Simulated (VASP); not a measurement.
# Rb: nudged elastic band

Rb, defect, 15 atoms in the cell. PBE, nudged elastic band; PAW potentials Rb_sv (PBE set).

Path: a Rb atom hops into a neighbouring Rb vacancy; Moving images: 1.

## Input

INCAR.step1:
```
SYSTEM = Rb
PREC = Normal
ENCUT = 250
EDIFF = 1E-6
ISMEAR = 1
SIGMA = 0.1
LREAL = .FALSE.
LASPH = .TRUE.
NELM = 100
ALGO = Normal
LWAVE = .FALSE.
LCHARG = .FALSE.
IBRION = 2
NSW = 100
ISIF = 2
EDIFFG = -0.02
POTIM = 0.5
KPAR = 4
```

INCAR.step3, as INCAR.step1 but for:
```
- IBRION = 2
- ISIF = 2
- EDIFFG = -0.02
- POTIM = 0.5
+ IBRION = 1
+ POTIM = 0.3
+ EDIFFG = -0.05
+ SPRING = -5
+ IMAGES = 1
```

KPOINTS:
```
k-points
0
Gamma
  2 2 2
```

00/POSCAR:
```
Rb
1.0
   11.8180474460      0.0000000000      0.0000000000
    0.0000000000     11.8180474460      0.0000000000
    0.0000000000      0.0000000000     10.9233807820
Rb
15
Direct
    0.5000000000      0.0000000000      0.0000000000
    0.0000000000      0.5000000000      0.0000000000
    0.0000000000      0.0000000000      0.5000000000
    0.2500000000      0.2500000000      0.2500000000
    0.5000000000      0.5000000000      0.0000000000
    0.5000000000      0.0000000000      0.5000000000
    0.7500000000      0.2500000000      0.2500000000
    0.0000000000      0.5000000000      0.5000000000
    0.2500000000      0.7500000000      0.2500000000
    0.2500000000      0.2500000000      0.7500000000
    0.5000000000      0.5000000000      0.5000000000
    0.7500000000      0.7500000000      0.2500000000
    0.7500000000      0.2500000000      0.7500000000
    0.2500000000      0.7500000000      0.7500000000
    0.7500000000      0.7500000000      0.7500000000
```

01/POSCAR:
```
Rb
1.0
   11.8180474460      0.0000000000      0.0000000000
    0.0000000000     11.8180474460      0.0000000000
    0.0000000000      0.0000000000     10.9233807820
Rb
15
Direct
    0.5083333333      0.0083333333      0.0083333333
    0.0083333333      0.5083333333      0.0083333333
    0.0083333333      0.0083333333      0.5083333333
    0.1333333333      0.1333333333      0.1333333333
    0.5083333333      0.5083333333      0.0083333333
    0.5083333333      0.0083333333      0.5083333333
    0.7583333333      0.2583333333      0.2583333333
    0.0083333333      0.5083333333      0.5083333333
    0.2583333333      0.7583333333      0.2583333333
    0.2583333333      0.2583333333      0.7583333333
    0.5083333333      0.5083333333      0.5083333333
    0.7583333333      0.7583333333      0.2583333333
    0.7583333333      0.2583333333      0.7583333333
    0.2583333333      0.7583333333      0.7583333333
    0.7583333333      0.7583333333      0.7583333333
```

02/POSCAR:
```
Rb
1.0
   11.8180474460      0.0000000000      0.0000000000
    0.0000000000     11.8180474460      0.0000000000
    0.0000000000      0.0000000000     10.9233807820
Rb
15
Direct
    0.5166666667      0.0166666667      0.0166666667
    0.0166666667      0.5166666667      0.0166666667
    0.0166666667      0.0166666667      0.5166666667
    0.0166666667      0.0166666667      0.0166666667
    0.5166666667      0.5166666667      0.0166666667
    0.5166666667      0.0166666667      0.5166666667
    0.7666666667      0.2666666667      0.2666666667
    0.0166666667      0.5166666667      0.5166666667
    0.2666666667      0.7666666667      0.2666666667
    0.2666666667      0.2666666667      0.7666666667
    0.5166666667      0.5166666667      0.5166666667
    0.7666666667      0.7666666667      0.2666666667
    0.7666666667      0.2666666667      0.7666666667
    0.2666666667      0.7666666667      0.7666666667
    0.7666666667      0.7666666667      0.7666666667
```

POSCAR.step1:
```
Rb
1.0
   11.8180474460      0.0000000000      0.0000000000
    0.0000000000     11.8180474460      0.0000000000
    0.0000000000      0.0000000000     10.9233807820
Rb
15
Direct
    0.5000000000      0.0000000000      0.0000000000
    0.0000000000      0.5000000000      0.0000000000
    0.0000000000      0.0000000000      0.5000000000
    0.2500000000      0.2500000000      0.2500000000
    0.5000000000      0.5000000000      0.0000000000
    0.5000000000      0.0000000000      0.5000000000
    0.7500000000      0.2500000000      0.2500000000
    0.0000000000      0.5000000000      0.5000000000
    0.2500000000      0.7500000000      0.2500000000
    0.2500000000      0.2500000000      0.7500000000
    0.5000000000      0.5000000000      0.5000000000
    0.7500000000      0.7500000000      0.2500000000
    0.7500000000      0.2500000000      0.7500000000
    0.2500000000      0.7500000000      0.7500000000
    0.7500000000      0.7500000000      0.7500000000
```

POSCAR.step2:
```
Rb
1.0
   11.8180474460      0.0000000000      0.0000000000
    0.0000000000     11.8180474460      0.0000000000
    0.0000000000      0.0000000000     10.9233807820
Rb
15
Direct
    0.5000000000      0.0000000000      0.0000000000
    0.0000000000      0.5000000000      0.0000000000
    0.0000000000      0.0000000000      0.5000000000
    0.0000000000      0.0000000000      0.0000000000
    0.5000000000      0.5000000000      0.0000000000
    0.5000000000      0.0000000000      0.5000000000
    0.7500000000      0.2500000000      0.2500000000
    0.0000000000      0.5000000000      0.5000000000
    0.2500000000      0.7500000000      0.2500000000
    0.2500000000      0.2500000000      0.7500000000
    0.5000000000      0.5000000000      0.5000000000
    0.7500000000      0.7500000000      0.2500000000
    0.7500000000      0.2500000000      0.7500000000
    0.2500000000      0.7500000000      0.7500000000
    0.7500000000      0.7500000000      0.7500000000
```

Commands (each step's output is kept before the next begins):
```
cat potpaw_PBE.64/Rb_sv/POTCAR > POTCAR
cp INCAR.step1 INCAR
cp POSCAR.step1 POSCAR
mpirun -np 8 vasp_std > vasp.out
cp POSCAR.step2 POSCAR
mpirun -np 8 vasp_std > vasp.out
# 00 and 02 hold the relaxed ends, the second shifted as a whole so that the mean position stays; the images between are interpolated (pair-distance (IDPP))
cp INCAR.step3 INCAR
mpirun -np 8 vasp_std > vasp.out
```

## Result

- Barrier (eV): 0.098
- Barrier of the reverse step (eV): 0.098
- Energy of the second end over the first (eV): 0.000
- Top of the path (share of its length): 0.50
- Length of the path (Å): 4.85
- Steps of the band: 3
- Ionic steps, all stages: 5
- Electronic steps, all stages: 56

Energy along the relaxed band:

| Image | Distance along the path (Å) | Energy above the first end (eV) | Slope along the path (eV/Å) | Largest force across the path (eV/Å) |
|---|---|---|---|---|
| 0 | 0.000 | 0.000 | relaxed end |  |
| 1 | 2.424 | 0.098 | -0.000 | 0.022 |
| 2 | 4.849 | -0.000 | relaxed end |  |

The cell is Rb (16 atoms) with one Rb atom missing.

The two ends have the same energy within 0.01 eV.

Limits: the cell holds 15 atoms, so the vacancy or interstitial meets its own images and the barrier isn't that of a lone defect; the middle image stays on the straight, symmetric line between the sites; a way around it wasn't tried; a single image in the middle can't show two humps with a dip between them, and says nothing of the springs.

VASP 6.6.1 took 122 s on 8 cores (Intel Xeon Platinum 8559C (Emerald Rapids)), a shared host.
